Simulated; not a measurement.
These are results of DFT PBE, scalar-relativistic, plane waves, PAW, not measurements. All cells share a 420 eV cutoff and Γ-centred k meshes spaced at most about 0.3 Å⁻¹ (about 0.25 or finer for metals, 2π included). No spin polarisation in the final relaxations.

These are static total energies at zero pressure.

Two forms of ScGe4 were relaxed alike.

A.

```yaml
crystal:
  lattice:
    - [-4.14462, 4.14462, 3.21276]
    - [4.14462, -4.14462, 3.21276]
    - [4.14462, 4.14462, -3.21276]
  atoms:
    - { symbol: Sc, position: [0.00000, 0.00000, 0.00000] }
    - { symbol: Sc, position: [0.50000, 0.50000, 0.00000] }
    - { symbol: Ge, position: [0.54320, 0.04320, 0.19851] }
    - { symbol: Ge, position: [0.84469, 0.34469, 0.80149] }
    - { symbol: Ge, position: [0.04320, 0.84469, 0.50000] }
    - { symbol: Ge, position: [0.34469, 0.54320, 0.50000] }
    - { symbol: Ge, position: [0.65531, 0.45680, 0.50000] }
    - { symbol: Ge, position: [0.95680, 0.15531, 0.50000] }
    - { symbol: Ge, position: [0.15531, 0.65531, 0.19851] }
    - { symbol: Ge, position: [0.45680, 0.95680, 0.80149] }
```

B.

```yaml
crystal:
  lattice:
    - [4.00610, 0.00000, 0.00000]
    - [0.00000, 6.22558, 0.00000]
    - [-0.18051, 0.00000, 4.20074]
  atoms:
    - { symbol: Sc, position: [0.50000, 0.48639, 0.50000] }
    - { symbol: Ge, position: [0.79859, 0.87787, 0.72570] }
    - { symbol: Ge, position: [0.50000, 0.18861, 0.00000] }
    - { symbol: Ge, position: [0.20141, 0.87787, 0.27430] }
    - { symbol: Ge, position: [0.00000, 0.48675, 0.00000] }
```

Problem. Which form is favoured at zero pressure, and by what margin per atom?

Solution. B is lower, by 233 meV/atom. A has space group I4/mcm (No. 140), 22.1 Å³/atom and no gap on its mesh; B has space group P2 (No. 3), 21.0 Å³/atom and no gap. Counting Ge atoms around Sc (those within 1.25 times the shortest such distance or 1.15 times the sum of covalent radii; a plus sign parts nearer from farther groups), A has Sc 8+8 and B has Sc 8. A holds Ge–Ge bonds in all directions (shortest 2.44 Å); B holds Ge–Ge chains (shortest 2.54 Å). The denser one is the lower, and pressure would at first widen the difference. Both come from invented guesses.

Cells relaxed within their symmetry can be saddle points.

Time and hardware: of two of the runs behind this (PBE cell relaxation; inputs of 5 to 10 atoms), the shorter needed 6.8 min of wall time and the longer 17 min, on one thread of Arm Neoverse V1. Launch command: `dft run input.yaml --threads 1 --pin off --max-ram 2560MiB --backend cpu --events-out ev --progress --plain --runs-dir out`. The hosts were shared, and the program was a development build.
